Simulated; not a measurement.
Method: DFT PBE, scalar-relativistic, plane waves, PAW. Settings: cutoff 420 eV, Γ-centred meshes spaced at most about 0.3 Å⁻¹ (2π included), Gaussian smearing. No spin polarisation in the final relaxations.

All energies are static (0 K, no zero-point motion).

Two forms of Li₂O were relaxed alike.

A.

Space group Im-3m (No. 229). a = 10.038 Å, b = 10.038 Å, c = 10.038 Å, α = 90.00°, β = 90.00°, γ = 90.00°
| atom | site | symmetry | x | y | z |
| --- | --- | --- | --- | --- | --- |
| Li | 24h | m.m2 | 0.1384 | 0.5000 | 0.1384 |
| O | 12d | -4m.2 | 0.0000 | 0.5000 | 0.2500 |

B.

Space group I4_132 (No. 214). a = 11.272 Å, b = 11.272 Å, c = 11.272 Å, α = 90.00°, β = 90.00°, γ = 90.00°
| atom | site | symmetry | x | y | z |
| --- | --- | --- | --- | --- | --- |
| Li | 24g | ..2 | 0.8750 | 0.2173 | 0.5327 |
| O | 12d | 2.22 | 0.2500 | 0.6250 | 0.0000 |

**Question.** Which would you expect to be lower, and how large is the difference?

**Answer.** A is lower, by 61 meV/atom. A has space group Im-3m (No. 229), 28.1 Å³/atom and a gap of 2.81 eV on its mesh; B has space group I4_132 (No. 214), 39.8 Å³/atom and a gap of 2.70 eV. Counting O atoms around Li (those within 1.25 times the shortest such distance or 1.15 times the sum of covalent radii), A and B both have Li 2. The denser one is the lower, and pressure would at first widen the difference. Both come from invented guesses. The part of the Crystallography Open Database at hand lists Li2O in space groups No. 166, 225; no cell shown has one of them.

Kohn–Sham gaps at this level usually fall short of measured ones. Cells relaxed within their symmetry can be saddle points.

Of two of the runs behind this (PBE cell relaxation; inputs of 18 atoms), the shorter took 37 s of wall time and the longer 2 min, on one thread of Arm Neoverse V1 or Arm Neoverse V2. Launch command: `dft run input.yaml --threads 1 --pin off --max-ram 2560MiB --backend cpu --events-out ev --progress --plain --runs-dir out`. The hosts were shared with other jobs. The program was a development build.
